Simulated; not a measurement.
Zincblende CsCl, relaxed with r2SCAN: 8 runs, each a construction of maximally localised Wannier functions. Space group F-43m (No. 216), cubic; conventional cell a = 7.811 Å, 59.58 Å³ an atom. Cs is surrounded by 4 Cl at 3.38 Å; Cl is surrounded by 4 Cs at 3.38 Å. Computed, not measured; no magnetism was allowed, and whether the structure is a known phase isn't checked.

```yaml
crystal:
  lattice:
    - [0.00000, 3.90564, 3.90564]
    - [3.90564, 0.00000, 3.90564]
    - [3.90564, 3.90564, 0.00000]
  atoms:
    - { symbol: Cs, position: [0.00000, 0.00000, 0.00000] }
    - { symbol: Cl, position: [0.25000, 0.25000, 0.25000] }
```

Windows count from the top of the filled bands; a dash means that no such window was set (without an outer window there is no disentanglement). Rows marked drawn have settings drawn at random (some not listed).

| functional | SCF mesh | trial orbitals | functions | mesh | window (eV) | frozen (eV) | settings | Ω total (Å²) | Ω invariant (Å²) | largest spread (Å²) | least projectability | interpolation miss of the model's filled bands (eV, to the nearest computed level) |
| --- | --- | --- | --- | --- | --- | --- | --- | --- | --- | --- | --- | --- |
| PBE | 4×4×4 | Cl s, Cl p | 4 | 4×4×4 | – | – | chosen | 5.11 | 4.49 | 1.28 | 0.97 | 0.001 |
| PBE | 4×4×4 | Cl s, Cl p | 4 | 6×6×6 | – | – | chosen | 5.29 | 4.69 | 1.32 | 0.97 | 0.000 |
| PBE | 4×4×4 | Cl p | 3 | 4×4×4 | – | – | chosen | 5.01 | 5.00 | 1.67 | 0.97 | 0.001 |
| r2SCAN | 4×4×4 | Cl s, Cl p | 4 | 4×4×4 | – | – | chosen | 5.00 | 4.35 | 1.25 | 0.97 | 0.001 |
| r2SCAN | 4×4×4 | Cl p | 3 | 4×4×4 | – | – | chosen | 4.89 | 4.88 | 1.63 | 0.98 | 0.001 |
| HSE06 | 4×4×4 | Cl s, Cl p | 4 | 4×4×4 | – | – | chosen | 5.03 | 4.40 | 1.26 | 0.97 | – |

Question: Estimate from these rows what the further settings give.
```
functional  SCF mesh          trial orbitals  functions   mesh  window (eV)  frozen (eV)  settings
       PBE     4×4×4  Cl p (loose tolerance)          3  4×4×4            –            –     drawn
     HSE06     4×4×4                    Cl p          3  4×4×4            –            –    chosen
```

Answer:
```tsv
functional	SCF mesh	trial orbitals	functions	mesh	window (eV)	frozen (eV)	settings	Ω total (Å²)	Ω invariant (Å²)	largest spread (Å²)	least projectability	interpolation miss of the model's filled bands (eV, to the nearest computed level)
PBE	4×4×4	Cl p (loose tolerance)	3	4×4×4	–	–	drawn	5.01	5.00	1.67	0.97	0.001
HSE06	4×4×4	Cl p	3	4×4×4	–	–	chosen	4.93	4.92	1.64	0.98	–
```

A dash in the last column means that the miss wasn't evaluated.

For Cl s, Cl p with PBE the spread goes 5.11 Å² (4×4×4), 5.29 Å² (6×6×6): finite differences on a coarse mesh understate it.

Spin-orbit coupling is left out.

Cost: 8 timed runs behind this (inputs of 2 atoms) needed 2 to 44 s of wall time each (median 3.1 s), on 4 threads of Arm Neoverse V1. Launch command: `dft run input.yaml --threads 4 --pin off --max-ram 3686MiB --backend cpu --events-out ev --progress --plain --runs-dir out`. The hosts were shared, so the times are rough. The program was a development build.
